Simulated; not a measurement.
# GdAg₂: a line through an energy map

The task here is to estimate one member of a computed series from the others.

Computed with an electronic-structure code (DFT PBE, scalar-relativistic, plane waves, PAW, unless a step's input says otherwise).

1 further run of the same task is left out (set aside as unsound or not needed).

**The structure to begin with**

The structure is tetragonal, space group I4/mmm (No. 139). Conventional cell: a = 3.777 Å, b = 3.777 Å, c = 9.404 Å, α = 90.00°, β = 90.00°, γ = 90.00°. Around Gd (site symmetry 4/mmm) lie 10 Ag at 3.09 to 3.12 Å. Around Ag (site symmetry 4mm) lie 5 Ag at 3.05 to 3.23 Å and 5 Gd at 3.09 to 3.12 Å.

Coordinates:

```
CELL_PARAMETERS angstrom
-1.88869 1.88869 4.70206
1.88869 -1.88869 4.70206
1.88869 1.88869 -4.70206
ATOMIC_POSITIONS crystal
Gd 0.00000 0.00000 0.00000
Ag 0.32836 0.32836 0.00000
Ag 0.67164 0.67164 0.00000
```

It is the result of an earlier relaxation at this level (volume 22.36 Å³/atom; gap on the mesh: none (metal), site moments up to 7.0 μB).

**What is varied**

Atoms count from 1 in the order of the input.

The energy is mapped over a free internal coordinate and the cell.

First coordinate, shift of Ag2 along [0 0 1], its symmetry partners moved as symmetry demands (measured in the relaxed cell): 5 values from −0.250 Å. Second coordinate, volume per atom at fixed shape: 5 values from 20.57 to 24.15 Å³.

Nothing else is relaxed (all other coordinates fixed). Energies count from the relaxed crystal. Points are written as (first, second).

Set-up of the first run:

The input, input.yaml:

```yaml
crystal:
  lattice:
    - [-1.8369238598, 1.8369238598, 4.5731852784]
    - [1.8369238598, -1.8369238598, 4.5731852784]
    - [1.8369238598, 1.8369238598, -4.5731852784]
  atoms:
    - { symbol: Gd, position: [0.0, 0.0, 0.0], spin: 7.67 }
    - { symbol: Ag, position: [0.3017768024, 0.3017768024, 0.0] }
    - { symbol: Ag, position: [0.6982231976, 0.6982231976, 0.0] }
basis:
  ecutwfc: 420
kpoints:
  mp_grid: { grid: [14, 14, 14] }
hamiltonian:
  xc: pbe
scf:
  occupations: { method: gaussian, width: 0.15 }
output:
  forces: true
  stress: true
  eigenvalues: true
  populations: true
magnetization:
  spin_polarized: true
```

On the command line:

```sh
$ dft run input.yaml --threads 4 --pin off --max-ram 10240MiB --backend cpu --events-out ev --progress --plain --runs-dir out
```

Among the steps run: Grid point (−0.250 Å, 20.57 Å³); The run at (−0.250 Å, 21.47 Å³); Grid point (−0.250 Å, 22.36 Å³); Grid point (−0.250 Å, 23.26 Å³); Point (−0.250 Å, 24.15 Å³).

One of the session's tables, all rows but one given; the rest of the session is left out.

| volume per atom at fixed shape (Å³) | energy (meV/atom) | slope (meV/atom per Å³) | pressure (GPa) | largest force on an atom (eV/Å) |
| --- | --- | --- | --- | --- |
| 20.57 | 161 | −62 | 9.9 | 1.60 |
| 21.47 | 118 | −35 | 5.5 | 1.39 |
| 22.36 | 97 | −13 | 2.1 | 1.21 |
| 23.26 | ? | ? | ? | ? |
| 24.15 | 104 | 17 | −2.8 | 0.92 |

**Question.** Estimate the row for volume per atom at fixed shape (Å³) = 23.26.

Worked estimate for «energy (meV/atom)». A straight line through the neighbours (22.36, 97) and (24.15, 104) gives 97 + (104 − 97) × (23.26 − 22.36) / (24.15 − 22.36) = 101; a parabola fitted to 3 rows on both sides gives 92.

**Answer.** energy (meV/atom): 94; slope (meV/atom per Å³): 4; pressure (GPa): −0.7; largest force on an atom (eV/Å): 1.05. In «energy (meV/atom)» the line misses by +7 and the parabola by -2.

Energies count from the relaxed crystal. Slopes come from the forces (and the stress, where the cell changes), not from differences of energies.

**Reading.** Along the line the energy is lowest at 23.26 Å³, 94 meV/atom from the zero. A fit to energies and slopes at the lowest point and its two neighbours puts the minimum at 23.021 Å³, with a curvature of about 18 meV/atom per (Å³)². V·d²E/dV² there is about 66 GPa, a bulk modulus under this line's constraint. The highest point computed, at 20.57 Å³, lies 67 meV/atom above the lowest. This is one cut through a surface in two coordinates; the map's lowest point lies off it. A rigid map gives upper bounds: relaxing the other coordinates can only lower a point. The runs treat Gd without spin-orbit coupling.

Timing: 7 timed runs behind this (inputs of 3 atoms) needed 26 s to 13 min of wall time each (median 29 s), on 4 threads of Arm Neoverse V1. For example: PBE single point (5 runs), 26 to 35 s each; PBE cell relaxation, 3.7 min. This isn't a like-for-like benchmark. The hosts were shared with other jobs. The program was a development build.
